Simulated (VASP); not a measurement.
**CuF2: relaxation of cell and atoms with BLYP+D3(BJ)**

The system is CuF2.

```
CELL_PARAMETERS angstrom
2.93669 0.00000 0.00000
-1.46835 2.54325 0.00000
0.00000 0.00000 4.73749
ATOMIC_POSITIONS crystal
Cu 0.00000 0.00000 0.00000
F 0.33333 0.66667 0.25200
F 0.66667 0.33333 0.74800
```

The cell comes from a database or a generator and needn't be the stable form of this composition.

```yaml
Program: VASP 6.6.1
Task: relaxation of cell and atoms
Functional: BLYP
Dispersion: D3(BJ)
Potentials_or_basis: VASP PAW PBE potentials, release 64 (Cu, F)
Cutoff: 600 eV
k_mesh: 10 × 10 × 6
Occupations: fermi-dirac, width 0.05 eV
Spin: no spin polarisation
Further_INCAR_settings: ALGO = Fast; EDIFF = 1e-06; IBRION = 2; EDIFFG = -0.005; NSW = 40; ISIF = 3
```

The relaxed volume is 11.77 Å³/atom, the relaxed cell is a = 3.204 Å, b = 3.204 Å, c = 3.972 Å, α = 90.00°, β = 90.00°, γ = 120.00° and the space group after relaxing (to 0.05 Å) is P-3m1 (No. 164). The energy gained by relaxing is 136.8 meV/atom and the ionic steps are 20. The pressure after relaxing is 0.0 GPa and the band gap on the k mesh is none (metal or under the smearing width). The dispersion energy per atom is -0.291 eV.

Forces in eV/Å, atoms in the order of the input:
```
Cu   0.000  0.000  0.000
F    0.000  0.000 -0.002
F    0.000  0.000  0.002
```

Step by step:
| step | energy change (eV) | largest force (eV/Å) | pressure (GPa) | volume (Å³) |
| --- | --- | --- | --- | --- |
| 1 | 0.0000 | 0.7425 | 0.86 | 35.38 |
| 2 | -0.1694 | 0.5493 | 1.28 | 35.67 |
| 3 | -0.4038 | 0.1817 | 0.79 | 36.06 |
| 4 | -0.4039 | 0.1598 | 0.88 | 36.06 |
| 5 | -0.4046 | 0.0448 | -1.63 | 36.61 |
| 6 | -0.4063 | 0.0454 | -0.53 | 36.36 |
| 7 | -0.4076 | 0.0342 | -0.45 | 36.15 |
| 8 | -0.4100 | 0.0026 | -0.16 | 35.55 |
| 9 | -0.4061 | 0.0743 | 0.89 | 34.34 |
| 10 | -0.4103 | 0.0072 | 0.30 | 35.27 |
| 11 | -0.4103 | 0.0021 | 0.01 | 35.35 |
| 12 | -0.4103 | 0.0051 | 0.06 | 35.31 |
| 13 | -0.4104 | 0.0159 | -0.20 | 35.34 |
| 14 | -0.4104 | 0.0179 | -0.20 | 35.34 |
| 15 | -0.4104 | 0.0026 | -0.08 | 35.29 |
| 16 | -0.4104 | 0.0040 | -0.16 | 35.29 |
| 17 | -0.4104 | 0.0080 | 0.06 | 35.27 |
| 18 | -0.4104 | 0.0009 | 0.11 | 35.28 |
| 19 | -0.4104 | 0.0002 | 0.07 | 35.28 |
| 20 | -0.4104 | 0.0024 | -0.04 | 35.30 |

Final structure:
```
Cu F
1.0
     3.20352    0.00000    0.00000
    -1.60176    2.77433    0.00000
     0.00000    0.00000    3.97233
Cu F
1 2
Direct
  0.00000 0.00000 0.00000
  0.33333 0.66667 0.22944
  0.66667 0.33333 0.77056
```

Levels at points of the mesh, in eV from the Fermi level:
| k point | band 8 | band 9 | band 10 | band 11 | band 12 | band 13 | band 14 | band 15 | band 16 |
| --- | --- | --- | --- | --- | --- | --- | --- | --- | --- |
| (0.00, 0.00, 0.00) | -2.12 | -1.58 | -1.58 | -0.98 | 0.12 | 0.12 | 3.38 | 9.51 | 14.97 |
| (0.50, 0.00, 0.00) | -3.42 | -1.50 | -1.45 | -1.35 | -0.46 | 0.10 | 7.93 | 9.68 | 13.85 |
| (0.00, 0.00, 0.50) | -3.21 | -1.60 | -1.60 | -0.96 | 0.21 | 0.21 | 5.59 | 7.00 | 15.78 |
| (0.50, 0.00, 0.50) | -2.68 | -1.46 | -1.42 | -1.31 | -0.51 | 0.00 | 8.44 | 9.26 | 11.62 |

It took 9.2 min on 1 thread of AMD EPYC 9R45 (Zen 5), on a shared host, peak memory 0.18 GiB.

Caveat: the PAW data sets were made with another functional, which shifts forces and pressure a little; an odd number of electrons without spin polarisation forces a metal; a magnetic or distorted state may lie lower; the run has no spin polarisation; semilocal functionals often make such compounds metallic where correlation or magnetic order opens a gap, which also shifts bond lengths; pairwise dispersion overbinds metals, which lowers pressure and volume. With open d or f shells a metallic result of BLYP can be an artefact of self-interaction; +U or a hybrid may open a gap.
